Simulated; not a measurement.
## SrCd (CsCl-type structure)

Computed with an electronic-structure code (plane waves, PAW, 420 eV cutoff): PBE, scalar-relativistic, no spin polarisation, Γ-centred 8×8×8 mesh, 0.05 eV Gaussian smearing. The datasets are the program's generated set soft_2.

```cif
data_structure
_symmetry_space_group_name_H-M 'P 1'
_symmetry_Int_Tables_number 1
_cell_length_a 4.0627
_cell_length_b 4.0627
_cell_length_c 4.0627
_cell_angle_alpha 90.000
_cell_angle_beta 90.000
_cell_angle_gamma 90.000
_cell_volume 67.06
loop_
_atom_site_label
_atom_site_type_symbol
_atom_site_fract_x
_atom_site_fract_y
_atom_site_fract_z
_atom_site_occupancy
Sr1 Sr 0.00000 0.00000 0.00000 1
Cd1 Cd 0.50000 0.50000 0.50000 1
```

The start was a prototype's sites filled with these elements; the Crystallography Open Database holds the compound in this structure.

The cell is relaxed to zero pressure at this level.

Path: Γ–X–M–Γ–R–X | R–M, with Γ = (0.000, 0.000, 0.000), X = (0.000, 0.500, 0.000), M = (0.500, 0.500, 0.000), R = (0.500, 0.500, 0.500) in reciprocal vectors of the calculation's cell.

Bands as a text map, energy in eV from the Fermi level (dashes), each leg drawn with the same width:
```
  3.71 |** *         ***     **    * *        *   ***
  3.43 |  *            *    *  *  *   * *            
  3.14 |            *   *  **   **    *          *   
  2.86 |   *       *     **   *        *       *     
  2.57 |    *     *        *            **           
  2.29 |     *****       **            ** **    *    
  2.00 |        * **    *                **          
  1.71 |     *****  *          *          **     *   
  1.43 |*****        * *    **    *   *  *           
  1.14 | *        *   *    ** ****             *  ***
  0.86 |  *        *       *            *            
  0.57 |                  *     *  *                 
  0.29 |   *        *    **      *   * *      *      
  0.00 |-------------****--------------------------**
 -0.29 |             * * *        *   *         ***  
 -0.57 |    *           *          * **      ***     
 -0.86 |            *               *  *    *        
 -1.14 |                                     *       
 -1.43 |     *     *                    *            
 -1.71 |          *                * *   *    *      
 -2.00 |      *  *                                   
 -2.29 |       **                     *   **   *     
 -2.57 |                                        *    
 -2.86 |                          *    *         **  
 -3.14 |            ****                *          **
 -3.43 |         ***    *        *       **          
 -3.71 |       **                          *         
 -4.00 |      *          *                           
        Γ      X      M      Γ      R      XR       M
```

(1) By these bands, is it a metal or an insulator, and if it has a gap, where are the band edges on this path?

Answer:

(1) A metal: bands cross the Fermi level. The relaxed cell is 5 % larger in volume than the cell of this structure in the Crystallography Open Database (32.07 Å³/atom, 1954).

The PBE single point behind this (2 atoms in its input) took 7.6 s of wall time on 2 threads of Intel Xeon Platinum 8375C (Ice Lake), with a peak memory of 0.44 GiB. The command was `dft run input.yaml --threads 2 --pin off --max-ram 2662MiB --backend cpu --events-out ev --progress --plain --runs-dir out`. The host was shared, and the program was a development build.
